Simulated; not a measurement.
# MgTe (P6_422) at 2 levels of theory

One geometry, relaxed with PBE; plane waves with PAW potentials, scalar-relativistic. No spin polarisation. Gaps are the least over mesh and band path; pressure is positive in compression.

```cif
data_structure
_symmetry_space_group_name_H-M 'P 1'
_symmetry_Int_Tables_number 1
_cell_length_a 4.4743
_cell_length_b 4.4743
_cell_length_c 10.5389
_cell_angle_alpha 90.000
_cell_angle_beta 90.000
_cell_angle_gamma 120.000
_cell_volume 182.72
loop_
_atom_site_label
_atom_site_type_symbol
_atom_site_fract_x
_atom_site_fract_y
_atom_site_fract_z
_atom_site_occupancy
Mg1 Mg 0.00000 0.50000 0.33333 1
Mg2 Mg 0.50000 0.00000 0.00000 1
Mg3 Mg 0.50000 0.50000 0.66667 1
Te1 Te 0.50000 0.50000 0.16667 1
Te2 Te 0.00000 0.50000 0.83333 1
Te3 Te 0.50000 0.00000 0.50000 1
```

```json
{"level": "PBE", "cutoff (eV)": "420", "k mesh": "6×6×4", "gap (eV)": "1.63", "pressure (GPa)": "0.0"}
```

Task: What comes out on the same cell with LDA?

Result:
```csv
level,cutoff (eV),k mesh,gap (eV),pressure (GPa)
LDA,420,6×6×4,1.44,-2.6
```

Spin-orbit coupling matters for the bands of heavy elements and is left out.

The cell was found from a structure generator's guess, not taken from experiment.

Wall times with 6 atoms in the input, where recorded: PBE cell relaxation, 69 s; LDA single point, 75 s; PBE single point, 3.3 min. They ran on one thread of Arm Neoverse V1. Each time covers all that its run computed. The hosts were shared with other jobs. The program was a development build.
